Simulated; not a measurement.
Steps from a short run of molecular dynamics on a 2×2×2 supercell (24 atoms) of PtS₂ (fluorite), relaxed with r2SCAN; forces from PBEsol, 2×2×2 mesh, Fermi-Dirac smearing of 0.026 eV, Langevin thermostat and barostat (NPT), set at 300 K. Spin polarisation is off, nuclei are classical, and the run is far too short for thermal averages. The structure comes from a prototype and may be hypothetical.

Problem. At 24 fs the positions in Å are
```
cell (Å): 0.000 5.932 5.932; 5.932 0.000 5.932; 5.932 5.932 0.000
Pt  -0.001  -0.062  -0.013
S    1.558   1.607   1.435
S    4.502   4.346   4.440
Pt   2.939   3.006  -0.015
S    4.494   4.412   1.429
S    7.450   7.430   4.461
Pt   2.944   0.010   2.937
S    4.510   1.386   4.513
S    7.433   4.489   7.397
Pt   5.925   2.980   2.971
S    7.459   4.520   4.450
S   10.212   7.431   7.446
Pt   0.019   2.939   2.945
S    1.359   4.506   4.378
S    4.454   7.380   7.434
Pt   2.990   5.932   2.986
S    4.427   7.443   4.461
S    7.428  10.444   7.424
Pt   2.978   2.947   5.970
S    4.514   4.405   7.450
S    7.284   7.448  10.438
Pt   5.921   5.955   5.892
S    7.370   7.500   7.374
S   10.325  10.481  10.352
```
What are the forces, and how far does the free energy (smearing included) lie above that of step 0, with the atoms on their sites?

Solution. 9.4 meV an atom; forces in eV/Å:
```
cell (Å), as above: 0.000 5.932 5.932; 5.932 0.000 5.932; 5.932 5.932 0.000
Pt  -0.124   0.119  -0.253
S   -0.466  -0.274   0.486
S   -0.422   0.362   0.018
Pt   0.022   0.221   0.005
S    0.075   0.065   0.202
S   -0.238   0.281  -0.248
Pt   0.257   0.061   0.157
S   -0.388   0.244  -0.033
S    0.231   0.212   0.045
Pt  -0.023  -0.234  -0.058
S   -0.263  -0.108  -0.107
S    0.593  -0.299   0.329
Pt  -0.013   0.318  -0.082
S    0.709  -0.135   0.086
S   -0.020  -0.147   0.007
Pt  -0.352   0.090  -0.215
S   -0.037  -0.422  -0.109
S    0.149   0.204  -0.284
Pt  -0.056  -0.099   0.000
S   -0.139  -0.119  -0.294
S    0.527   0.146  -0.266
Pt   0.140   0.029   0.356
S   -0.056   0.058   0.159
S   -0.105  -0.574   0.101
```

Problem. At 48 fs the positions in Å are
```
cell (Å): 0.000 5.889 5.889; 5.889 0.000 5.889; 5.889 5.889 0.000
Pt  -0.010  -0.088  -0.058
S    1.559   1.631   1.444
S    4.429   4.260   4.384
Pt   2.877   3.022  -0.053
S    4.472   4.373   1.373
S    7.363   7.410   4.421
Pt   2.897   0.011   2.887
S    4.482   1.340   4.552
S    7.375   4.542   7.350
Pt   5.853   2.957   2.933
S    7.398   4.558   4.425
S   10.164   7.369   7.409
Pt   0.029   2.902   2.919
S    1.351   4.505   4.279
S    4.434   7.244   7.384
Pt   2.967   5.886   2.956
S    4.313   7.359   4.431
S    7.388  10.475   7.342
Pt   2.940   2.915   5.967
S    4.455   4.325   7.392
S    7.167   7.467  10.349
Pt   5.890   5.945   5.836
S    7.257   7.560   7.248
S   10.184  10.421  10.188
```
What are the forces, and how far does the free energy (smearing included) lie above that of step 0, with the atoms on their sites?

Solution. 8.4 meV an atom; forces in eV/Å:
```
cell (Å), as above: 0.000 5.889 5.889; 5.889 0.000 5.889; 5.889 5.889 0.000
Pt  -0.009   0.186   0.122
S   -0.268   0.090   0.362
S   -0.333   0.345   0.028
Pt   0.028   0.050   0.042
S    0.016  -0.253   0.112
S   -0.269   0.441  -0.208
Pt   0.172   0.334   0.125
S   -0.698   0.253  -0.242
S    0.360   0.295  -0.190
Pt  -0.082  -0.181  -0.241
S   -0.557  -0.164  -0.180
S    0.519  -0.500   0.455
Pt  -0.197   0.357  -0.237
S    0.480  -0.043   0.289
S    0.119   0.004   0.124
Pt  -0.293   0.083  -0.110
S   -0.004  -0.410   0.020
S    0.027  -0.149  -0.469
Pt   0.202   0.232  -0.277
S    0.041  -0.296  -0.431
S    0.636   0.228  -0.252
Pt  -0.035  -0.062   0.397
S   -0.122   0.051   0.456
S    0.268  -0.890   0.305
```

Problem. At 102 fs the positions in Å are
```
cell (Å): 0.000 5.893 5.893; 5.893 0.000 5.893; 5.893 5.893 0.000
Pt  -0.043  -0.149  -0.121
S    1.586   1.725   1.394
S    4.182   4.244   4.256
Pt   2.746   3.119  -0.127
S    4.552   4.235   1.183
S    7.210   7.725   4.459
Pt   2.821  -0.029   2.902
S    4.235   1.410   4.779
S    7.429   4.764   7.131
Pt   5.827   2.980   2.946
S    7.059   4.744   4.284
S   10.444   7.113   7.683
Pt   0.062   2.917   2.886
S    1.414   4.553   4.265
S    4.533   7.174   7.653
Pt   2.970   5.879   2.947
S    4.110   7.219   4.579
S    7.514  10.509   7.200
Pt   2.901   2.938   5.994
S    4.548   4.060   7.195
S    7.278   7.713  10.210
Pt   5.877   5.991   5.810
S    7.200   7.739   7.290
S   10.178  10.174  10.130
```
What are the forces, and how far does the free energy (smearing included) lie above that of step 0, with the atoms on their sites?

Solution. -34.1 meV an atom; forces in eV/Å:
```
cell (Å), as above: 0.000 5.893 5.893; 5.893 0.000 5.893; 5.893 5.893 0.000
Pt  -0.048   0.668   0.561
S   -0.181   0.061   0.676
S    0.112  -0.319  -0.568
Pt   1.334  -0.597   0.311
S   -0.209  -0.412  -0.025
S   -0.181  -0.988   0.298
Pt   0.588   0.846   0.455
S   -0.158  -1.202  -0.314
S    0.726   0.222   0.052
Pt  -0.603   0.572  -0.285
S    0.225   0.033  -1.228
S    0.559  -0.355  -0.074
Pt  -0.727   0.269  -0.352
S   -0.745   0.964  -0.717
S   -0.094  -0.867   0.146
Pt  -0.569  -0.050   0.457
S    0.118  -0.357   0.872
S    0.299   0.646  -0.192
Pt  -0.071   0.435  -0.603
S    0.631   0.434  -0.131
S   -0.520  -0.551   0.291
Pt  -0.499   0.711   0.550
S    0.519  -0.619   0.323
S   -0.508   0.458  -0.502
```

The PBEsol dynamics run behind this (24 atoms in its input) needed 4.8 min (wall time) on 4 threads of Arm Neoverse V2, with a peak memory of 2 GiB. Launch command: `dft run input.yaml --threads 4 --pin off --max-ram 3686MiB --backend cpu --events-out ev --progress --plain --runs-dir out`. The host was shared, so the time is rough. The program was a development build.
